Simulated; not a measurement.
**Relaxing bismuth (fcc)**

Computed with DFT, r2SCAN, plane waves (500 eV) with PAW, scalar-relativistic. The PAW files were generated under PBE, with cores re-solved for the functional.

k-point mesh 11×11×11, Fermi-Dirac smearing 0.1 eV, no spin polarisation. Cell and atoms relax.

Starting structure:

```
Bi
1.0
     0.00000    2.51588    2.51588
     2.51588    0.00000    2.51588
     2.51588    2.51588    0.00000
Bi
1
Direct
  0.00000 0.00000 0.00000
```

What cell does the relaxation end in?

Fm-3m with a = 5.008 Å; 31.40 Å³ per atom against 31.85 at the start (-1.4 %).

How much energy does the relaxation gain?

1.1 meV per atom.

Time and hardware: the r2SCAN relaxation behind this took 14 s (wall time) on one thread of Intel Xeon Platinum 8259CL (Skylake/Cascade Lake). The host was shared with other jobs. The program was a development build.
